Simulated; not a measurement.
Cu Kα1 powder pattern (kinematic, no thermal factors).
```csv
2θ (°),relative intensity
17.48,4
24.56,1
25.08,1
29.88,37
30.73,100
35.39,57
39.39,1
40.07,7
42.92,3
43.86,2
50.36,30
51.47,28
59.66,19
60.66,35
61.15,17
62.08,4
64.01,13
74.87,6
81.34,5
82.64,5
83.95,10
84.76,13
86.49,13
```

The pattern is computed from a structure relaxed with the program, DFT PBE, scalar-relativistic, plane waves, PAW. No spin polarisation. Its elements are Ge, O, Sn.

**Question.** Give the structure.

**Answer.** Sn$_{3}$GeO$_{8}$.
Space group R-3:H (No. 148). a = 7.096 Å, b = 7.096 Å, c = 8.964 Å, α = 90.00°, β = 90.00°, γ = 120.00°
```
atom  site  symmetry       x       y       z
  Sn    9e        -1  0.5000  0.5000  0.0000
  Ge    3a       -3. 0.0000  0.0000  0.0000
   O    6c        3. 0.3333  0.6667  0.0183
   O   18f         1  0.9261  0.3851  0.2233
```

A pattern alone doesn't exclude other cells with like lines; this is the one computed.

The structure comes from a generated guess; another structure or a mixture of phases may lie lower.

Wall time of the runs with 12 atoms in the input, where recorded: PBE cell relaxation, 58 s; PBE single point, 2.2 min. They ran on one thread of Arm Neoverse V2. The times give a sense of scale, and aren't a controlled comparison. The hosts were shared with other jobs. The program was a development build.
